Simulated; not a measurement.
Method: DFT PBE, scalar-relativistic, plane waves, PAW, and for the lanthanide a 4f-in-core norm-conserving potential. Settings: cutoff 690 eV, Γ-centred meshes spaced at most about 0.3 Å⁻¹, and about 0.25 Å⁻¹ or finer for metals (2π included), Gaussian smearing. No spin polarisation.

Each guess is relaxed in cell and atoms at zero pressure, on a coarse mesh first where it starts far from rest and then on a converged one. The steps can't lower the symmetry of the start, but it can rise. Energies are static (0 K, no zero-point motion).

Two unrelaxed guesses for TmIr₂:

A.

```yaml
crystal:
  lattice:
    - [0.00000, 3.76232, 3.76232]
    - [3.76232, 0.00000, 3.76232]
    - [3.76232, 3.76232, 0.00000]
  atoms:
    - { symbol: Tm, position: [0.25000, 0.25000, 0.25000] }
    - { symbol: Tm, position: [0.00000, 0.00000, 0.00000] }
    - { symbol: Ir, position: [0.62500, 0.62500, 0.62500] }
    - { symbol: Ir, position: [0.12500, 0.62500, 0.62500] }
    - { symbol: Ir, position: [0.62500, 0.12500, 0.62500] }
    - { symbol: Ir, position: [0.62500, 0.62500, 0.12500] }
```

B.

```yaml
crystal:
  lattice:
    - [0.00000, 3.12067, 3.12067]
    - [3.12067, 0.00000, 3.12067]
    - [3.12067, 3.12067, 0.00000]
  atoms:
    - { symbol: Tm, position: [0.50000, 0.50000, 0.50000] }
    - { symbol: Ir, position: [0.25000, 0.25000, 0.25000] }
    - { symbol: Ir, position: [0.75000, 0.75000, 0.75000] }
```

Question: Where do they end, and which end is lower?

Answer: A ends lower, by 1.18 eV/atom. A: Fd-3m at 17.8 Å³/atom → Fd-3m (cubic Laves (C15) type) at 17.8 Å³/atom; B: Fm-3m at 20.3 Å³/atom → Fm-3m (fluorite type) at 20.5 Å³/atom. Counting all near atoms (those within 1.25 times the shortest distance at each site; a plus sign parts nearer from farther groups), the end of A has Tm 16, Ir 6+6 and the end of B has Tm 8, Ir 4+6. End of A. Conventional cell: a = 7.525 Å. Tm has 12 Ir at 3.12 Å and 4 Tm at 3.26 Å; around Ir lie 6 Ir at 2.66 Å and 6 Tm at 3.12 Å. End of B. Conventional cell: a = 6.267 Å. Tm has 8 Ir at 2.71 Å; Ir is surrounded by 4 Tm at 2.71 Å and 6 Ir at 3.13 Å.

Ends held by symmetry can be saddle points. Spin–orbit coupling, which can matter for Ir, is left out.

The lanthanide is trivalent by construction, without f bands, f moments or other valences.
